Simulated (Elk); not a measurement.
A metal with nuclear charge 38.44 (Sr–Y)

In a virtual crystal each site holds one averaged atom with a fractional nuclear charge, a model of a random alloy or of doping without local disorder.

Elk 11.2.3 (with local patches), all-electron APW+lo, LDA, scalar-relativistic bands, R·Kmax = 7.5, lmax = 8, energies extrapolated to zero smearing, Fermi–Dirac smearing of 0.054 eV, spheres of 2.60 bohr, meshes bcc 13×13×13, fcc 12×12×12, hcp 12×12×6; all structures at 39.88 Å³/atom, hcp at c/a = 1.62. For eight real non-magnetic metals such differences agreed with a second LAPW code within 2 meV/atom on the same meshes, but the meshes themselves leave up to 10 meV/atom. N(EF) comes from the interpolated density of states. The volume was set, not relaxed.

| structure | E − E(bcc, no spin) (meV/atom) | N(EF), interpolated DOS (states/eV/atom) |
| --- | --- | --- |
| bcc | 0.0 | ? |
| fcc | 3.6 | 1.87 |
| hcp | -12.6 | ? |

Question: What belongs in the row "hcp", column "N(EF), interpolated DOS (states/eV/atom)"?

Answer: 1.94.

Question: What belongs in the row "bcc", column "N(EF), interpolated DOS (states/eV/atom)"?

Answer: 1.72.

Cost: 3 timed runs behind this took 15 to 44 s of wall time each, on one thread of Arm Neoverse N1. Launch command: `OMP_NUM_THREADS=1 elk`. The hosts were shared with other jobs, which can slow a run.
